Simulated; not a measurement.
Input

```yaml
crystal:
  lattice:
    - [3.6600258742, 0.0, 0.0]
    - [-1.8300129371, 3.1696753856, 0.0]
    - [0.0, 0.0, 5.9791033495]
  atoms:
    - { symbol: La, position: [0.3333333333, 0.6666666667, 0.25] }
    - { symbol: La, position: [0.6666666667, 0.3333333333, 0.75] }
hamiltonian:
  xc: pbesol
  pseudopotentials:
    kind: paw
    paw:
      La: "pseudopotentials/La.paw"
basis:
  ecutwfc: 420
  fft_grid_basis: typed
kpoints:
  mp_grid: { grid: [11, 11, 6], shift: [0, 0, 0] }
magnetization:
  spin_polarized: false
scf:
  occupations: { method: fermi_dirac, width: 0.1 }
  lower_state_search: "off"
output:
  stress: true
```

Terminal output

```
Warning: the record states the generating functional pbe (its physics header spells it `PBE`), which answers neither for hamiltonian.xc's functional nor for the pbesol family's — results may be inconsistent (PPs are generated against a specific XC)
Engine: dft, aarch64-unknown-linux-gnu
Pseudopotentials: kind: paw
Pseudopotential: La, paw, valence charge 11, recommended cutoff 420 eV (normal) 
Functional definition: PBEsol
  exchange = pbesol_x
  correlation = pbesol_c
Crystal: 2 atoms, lattice volume = 69.364 Å³
Basis set: ecut = 420 eV, 1351 PW (Γ)
Bands: 15, of which v1, the nominal top of the filled ones, is band 11 counted from 1 (10 counted from 0)
Symmetry: 24 space group operations
Space group: P63/mmc (ITA 194), of the structure as read, at distance tolerance 4.1e-5 Å
k-points: 64 of 726
Non-local potential: La, projectors of the file, l = 0: 3, l = 1: 2, l = 2: 2, l = 3: 3
PAW form: soft (Blöchl's): semilocal exchange-correlation on the pseudo side does not see the compensation charge
PAW frozen core: La, regenerated for the run's functional, and the local potential with it (the file was generated under x = pbe(κ = 0.804, μ = 0.2195149727645171), c = pbe(β = 0.06672455060314922))
PAW one-centre angular grid: La, 590 points (default); XC on 64 Gauss nodes
Initial density: superposition of atomic densities (neutral atoms: chi_scale 0, normalization atom), corrected by the library's trained network
Initial wavefunctions: pseudopotential atomic-orbital guess
Functional: x = pbesol(κ = 0.804, μ = 0.12345679012345678), c = pbesol(β = 0.046)
SCF iter   1: F=—  HF=-12322.541548 eV  |F-HF|=—  |Δ(HF+E_count)|=         —  Δρ=2.75e-3  dr2=3.28e-3  ethr=1.77e-3  ⟨swp⟩=5.5  Hψ=5018  notcnv=0
SCF iter   2: F=—  HF=-12322.540481 eV  |F-HF|=—  |Δ(HF+E_count)|=   1.07e-3  Δρ=1.65e-3  dr2=1.35e-3  ethr=1.49e-5  ⟨swp⟩=2.0  Hψ=2012  notcnv=0
SCF iter   3: F=—  HF=-12322.540702 eV  |F-HF|=—  |Δ(HF+E_count)|=   2.21e-4  Δρ=2.32e-4  dr2=3.12e-5  ethr=6.12e-6  ⟨swp⟩=3.0  Hψ=1760  notcnv=0
SCF iter   4: F=—  HF=-12322.540699 eV  |F-HF|=—  |Δ(HF+E_count)|=   3.57e-6  Δρ=1.06e-4  dr2=6.77e-6  ethr=1.42e-7  ⟨swp⟩=2.0  Hψ=1333  notcnv=0
SCF iter   5: F=—  HF=-12322.540698 eV  |F-HF|=—  |Δ(HF+E_count)|=   8.33e-7  Δρ=1.77e-5  dr2=2.42e-7  ethr=3.08e-8  ⟨swp⟩=2.6  Hψ=1589  notcnv=0
SCF iter   6: F=-12322.540698 eV  HF=-12322.540698 eV  |F-HF|=4.27e-10  |Δ(HF+E_count)|=   1.37e-8  Δρ=2.42e-6  dr2=4.55e-9  ethr=4.55e-10  ⟨swp⟩=4.5  Hψ=3492  notcnv=0
SCF 1 converged in 6 iterations: F = -12322.540698 eV  dr2 = 4.55e-9
SCF converged after 6 iterations
Free energy (F): -12322.540698 eV
Harris-Foulkes:  -12322.540698 eV  (|F-HF|=4.27e-10)
Internal energy: -12322.421541 eV  (E = F + TS)
E sigma→0 (E₀):  -12322.481119 eV
Entropy (-TS):   -0.119157 eV (-59.579 meV/atom)
Fermi energy:    11.780960 eV
--- Per-component energies (eV) ---
  E_band       = -71.448470
  E_kinetic    = 387.998563
  E_local      = -625.110014  (includes V_loc(G=0)·N_el)
  E_nonlocal   = 192.941595
  E_hartree    = 198.390581
  E_xc         = -277.295302
  E_vxc        = -295.328233  (∫ρ·V_xc dr)
  E_paw        = -10656.595808  (= ΣΔE_a)
  E_vpaw       = -128.730614  (= ΣTr[D̂ρ^β])
  E_aug_tail   = -0.000000  (compensation charges beyond the density's cutoff)
  E_ewald      = -1543.090175
  E_core_change = 0.339019  (= ΣΔE_core)
  E_smearing   = -0.119157  (= −TS)
  E_closure    = -0.000000  (closes the sum)
  Σ components = -12322.540698   (vs F -12322.540698, Δ=0.00e0)
--- Stress (GPa, compression-positive) ---
       -0.034433       0.000000       0.000000
        0.000000      -0.034433       0.000000
        0.000000       0.000000      -0.169367
  P = ⅓ Tr σ = -0.0794 GPa (-0.794 kbar)
```

Time and hardware: the PBEsol equation of state behind this (2 atoms in its input) took 1.9 s (wall time) on 2 threads of Arm Neoverse V2. The host was shared, and the program was a development build.
